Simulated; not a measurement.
Level of theory: DFT PBE, scalar-relativistic, plane waves, PAW. Cutoff 420 eV, Γ-centred meshes of about 0.25 Å⁻¹ or finer for metals and 0.3 Å⁻¹ for insulators (2π included), Gaussian smearing. No spin polarisation.

Temperature and zero-point effects are left out.

Two relaxed structures of Ta4In:

A.

```
CELL_PARAMETERS angstrom
-3.69362 3.69362 1.74996
3.69362 -3.69362 1.74996
3.69362 3.69362 -1.74996
ATOMIC_POSITIONS crystal
Ta 0.40359 0.81022 0.21382
Ta 0.18978 0.40359 0.59337
Ta 0.59641 0.18978 0.78618
Ta 0.81022 0.59641 0.40663
In 0.00000 0.00000 0.00000
```

B.

```
CELL_PARAMETERS angstrom
-1.72511 1.72511 7.93474
1.72511 -1.72511 7.93474
1.72511 1.72511 -7.93474
ATOMIC_POSITIONS crystal
Ta 0.19945 0.19945 0.00000
Ta 0.60545 0.60545 0.00000
Ta 0.39454 0.39454 0.00000
Ta 0.80054 0.80054 0.00000
In 0.00000 0.00000 0.00000
```

Task: Which is lower in energy, and by how much?

Result: B is lower, by 28 meV/atom. A has Ta and In ordered on bcc sites, space group I4/m (No. 87), 19.1 Å³/atom and no gap on its mesh; B has Ta and In ordered on bcc sites, space group I4/mmm (No. 139), 18.9 Å³/atom and no gap. Counting all near atoms (those within 1.25 times the shortest distance at each site; a plus sign parts nearer from farther groups), A has Ta 14, In 8+6 and B has Ta 14, In 14. Even the lower one lies +0.06 eV/atom against the reference forms of the elements (uncorrected), so neither is stable at this level. Both come from trial cells of a structure search.

The k mesh leaves some 4 meV/atom of noise in the energy of each metallic cell. Spin–orbit coupling, which can matter for Ta, is left out. With atoms moved at random, A and B came back.

Wall-clock times, where recorded: PBE cell relaxation (2 runs, 5 atoms), 40 to 45 s each on one thread; PBE phonon run, 4.1 min on 3 threads. They ran on AMD EPYC 9R45 (Zen 5). Launch command of the longest: `dft run input.yaml --threads 3 --pin off --max-ram 7680MiB --backend cpu --events-out ev --progress --plain --runs-dir out`. The times give a sense of scale, and aren't a controlled comparison. The hosts were shared, and the program was a development build.
